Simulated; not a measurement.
## Structure relaxation of ZnCl₃

All numbers below come from DFT PBE, scalar-relativistic, plane waves, PAW. Cutoff 420 eV, Γ-centred k mesh, Gaussian smearing, no spin polarisation in the final step.

ZnCl₃ was placed on the ReO3 structure type (Pm-3m, No. 221), with Zn in place of Re, Cl in place of O, at a guessed volume.

```yaml
crystal:
  lattice:
    - [5.14620, 0.00000, 0.00000]
    - [0.00000, 5.14620, 0.00000]
    - [0.00000, 0.00000, 5.14620]
  atoms:
    - { symbol: Zn, position: [0.00000, 0.00000, 0.00000] }
    - { symbol: Cl, position: [0.50000, 0.00000, 0.00000] }
    - { symbol: Cl, position: [0.00000, 0.50000, 0.00000] }
    - { symbol: Cl, position: [0.00000, 0.00000, 0.50000] }
```

Cell and atoms relax at zero pressure; the relaxation can't lower the symmetry of the start.

The zero of energy is the elements' standard structures at the same level (Cl₂ as a molecule); no fitted shifts are applied.

**Question.** What does it relax into?

**Answer.** It keeps Pm-3m (No. 221). The result has the ReO3 structure. Conventional cell: a = 4.872 Å. Zn has 6 Cl at 2.44 Å; Cl is coordinated by 2 Zn at 2.44 Å.

```
Zn Cl
1.0
     4.87209    0.00000    0.00000
     0.00000    4.87209    0.00000
     0.00000    0.00000    4.87209
Zn Cl
1 3
Direct
  0.00000 0.00000 0.00000
  0.50000 0.00000 0.00000
  0.00000 0.50000 0.00000
  0.00000 0.00000 0.50000
```

**Question.** What are its volume, energy, density and gap?

**Answer.** The volume per atom is 28.91 Å³, the density is 2.47 g/cm³ and the energy over the elements is -0.51 eV/atom. The gap on the 10×10×10 mesh is 0 eV (a metal).

The final run used a 10×10×10 mesh on its 4-atom cell and 0.10 eV smearing. The k mesh leaves about 4 meV/atom of noise in metals. Symmetry constrained the relaxation, so the result can be a saddle point. The steps took about 90 core-seconds in all.

Cost: 3 runs of about 1.5 core-minutes in all, on Arm Neoverse V1 (shared hosts).